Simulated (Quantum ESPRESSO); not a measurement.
A run of Quantum ESPRESSO 7.5:

Contents of pw.in:

```
&CONTROL
  calculation = 'scf'
  prefix = 'pwscf'
  outdir = './tmp'
  pseudo_dir = './pseudo'
  tprnfor = .true.
  tstress = .true.
  disk_io = 'low'
/
&SYSTEM
  ibrav = 0
  nat = 2
  ntyp = 2
  ecutwfc = 56
  ecutrho = 448
  nbnd = 20
  occupations = 'smearing'
  smearing = 'fd'
  degauss = 0.00367493
/
&ELECTRONS
  conv_thr = 4d-10
  electron_maxstep = 120
  mixing_beta = 0.5
/
ATOMIC_SPECIES
Ga    69.7230 ga_lda_v1.4.uspp.F.UPF
F     18.9984 f_lda_v1.4.uspp.F.UPF
CELL_PARAMETERS angstrom
   0.0000000000    2.5769602800    2.5769602800
   2.5769602800    0.0000000000    2.5769602800
   2.5769602800    2.5769602800    0.0000000000
ATOMIC_POSITIONS crystal
Ga     0.2500000000    0.2500000000    0.2500000000
F      0.0000000000    0.0000000000    0.0000000000
K_POINTS automatic
4 4 4 1 1 1
```

File relax.in:

```
&CONTROL
  calculation = 'vc-relax'
  prefix = 'pwscf'
  outdir = './tmp'
  pseudo_dir = './pseudo'
  tprnfor = .true.
  tstress = .true.
  disk_io = 'low'
  nstep = 40
  forc_conv_thr = 0.0001
  etot_conv_thr = 1d-06
/
&SYSTEM
  ibrav = 0
  nat = 2
  ntyp = 2
  ecutwfc = 56
  ecutrho = 448
  nbnd = 20
  occupations = 'smearing'
  smearing = 'fd'
  degauss = 0.00367493
/
&ELECTRONS
  conv_thr = 4d-10
  electron_maxstep = 120
  mixing_beta = 0.5
/
&IONS
  ion_dynamics = 'bfgs'
/
&CELL
  cell_dynamics = 'bfgs'
  press = 0
  press_conv_thr = 0.2
/
ATOMIC_SPECIES
Ga    69.7230 ga_lda_v1.4.uspp.F.UPF
F     18.9984 f_lda_v1.4.uspp.F.UPF
CELL_PARAMETERS angstrom
   0.0000000000    2.5769602800    2.5769602800
   2.5769602800    0.0000000000    2.5769602800
   2.5769602800    2.5769602800    0.0000000000
ATOMIC_POSITIONS crystal
Ga     0.2500000000    0.2500000000    0.2500000000
F      0.0000000000    0.0000000000    0.0000000000
K_POINTS automatic
4 4 4 1 1 1
```

gamma.in

```
&CONTROL
  calculation = 'bands'
  prefix = 'pwscf'
  outdir = './tmp'
  pseudo_dir = './pseudo'
  disk_io = 'low'
  verbosity = 'high'
/
&SYSTEM
  ibrav = 0
  nat = 2
  ntyp = 2
  ecutwfc = 56
  ecutrho = 448
  nbnd = 20
  occupations = 'smearing'
  smearing = 'fd'
  degauss = 0.00367493
/
&ELECTRONS
  conv_thr = 1d-08
  electron_maxstep = 120
  mixing_beta = 0.5
  diago_full_acc = .true.
  startingwfc = 'random'
/
ATOMIC_SPECIES
Ga    69.7230 ga_lda_v1.4.uspp.F.UPF
F     18.9984 f_lda_v1.4.uspp.F.UPF
CELL_PARAMETERS angstrom
   0.0000000000    2.7153754839    2.7153754839
   2.7153754839    0.0000000000    2.7153754839
   2.7153754839    2.7153754839    0.0000000000
ATOMIC_POSITIONS crystal
Ga     0.2500000000    0.2500000000    0.2500000000
F      0.0000000000    0.0000000000    0.0000000000
K_POINTS crystal
1
0.0 0.0 0.0 1
```

Contents of scf2.in:

```
&CONTROL
  calculation = 'scf'
  prefix = 'pwscf'
  outdir = './tmp'
  pseudo_dir = './pseudo'
  tprnfor = .true.
  tstress = .true.
  disk_io = 'low'
/
&SYSTEM
  ibrav = 0
  nat = 2
  ntyp = 2
  ecutwfc = 56
  ecutrho = 448
  nbnd = 20
  occupations = 'fixed'
/
&ELECTRONS
  conv_thr = 1d-13
  electron_maxstep = 120
  mixing_beta = 0.5
  startingpot = 'file'
/
ATOMIC_SPECIES
Ga    69.7230 ga_lda_v1.4.uspp.F.UPF
F     18.9984 f_lda_v1.4.uspp.F.UPF
CELL_PARAMETERS angstrom
   0.0000000000    2.7153754839    2.7153754839
   2.7153754839    0.0000000000    2.7153754839
   2.7153754839    2.7153754839    0.0000000000
ATOMIC_POSITIONS crystal
Ga     0.2500000000    0.2500000000    0.2500000000
F      0.0000000000    0.0000000000    0.0000000000
K_POINTS automatic
4 4 4 1 1 1
```

File ph.in:

```
phonons of GaF
&INPUTPH
  prefix = 'pwscf'
  outdir = './tmp'
  tr2_ph = 1d-18
  fildyn = 'dyn'
  niter_ph = 90
  alpha_mix(1) = 0.7
  epsil = .true.
/
0.0000000000 0.0000000000 0.0000000000
```

File dynmat.in:

```
&INPUT
  fildyn = 'dyn'
  asr = 'crystal'
  lperm = .true.
  filout = 'dynmat.disp'
  fileig = 'dynmat.eig'
/
```

File dynmat_lo.in:

```
&INPUT
  fildyn = 'dyn'
  asr = 'crystal'
  filout = 'dynmat_lo.disp'
  fileig = 'dynmat_lo.eig'
  q(1) = 0
  q(2) = 0
  q(3) = 1
/
```

Potentials or basis: GBRV 1.5 LDA.

Launch:

```bash
$ OMP_NUM_THREADS=1 pw.x -in pw.in > pw.out
$ OMP_NUM_THREADS=1 pw.x -in relax.in > relax.out
$ OMP_NUM_THREADS=1 pw.x -in gamma.in > gamma.out
$ OMP_NUM_THREADS=1 pw.x -in scf2.in > scf2.out
$ OMP_NUM_THREADS=1 ph.x -in ph.in > ph.out
$ OMP_NUM_THREADS=1 dynmat.x -in dynmat.in > dynmat.out
$ OMP_NUM_THREADS=1 dynmat.x -in dynmat_lo.in > dynmat_lo.out
```

Hardware: 1 thread of Arm Neoverse V2, on a shared host.

Q: Estimate the wall time of this run.

A: Wall time 4.2 min on 1 thread of Arm Neoverse V2, with other jobs on the host, peak memory 0.2 GiB. Counts: scf iterations 71, k pools 1, bands 20, ion steps 7, k points 10, g dense 37117.
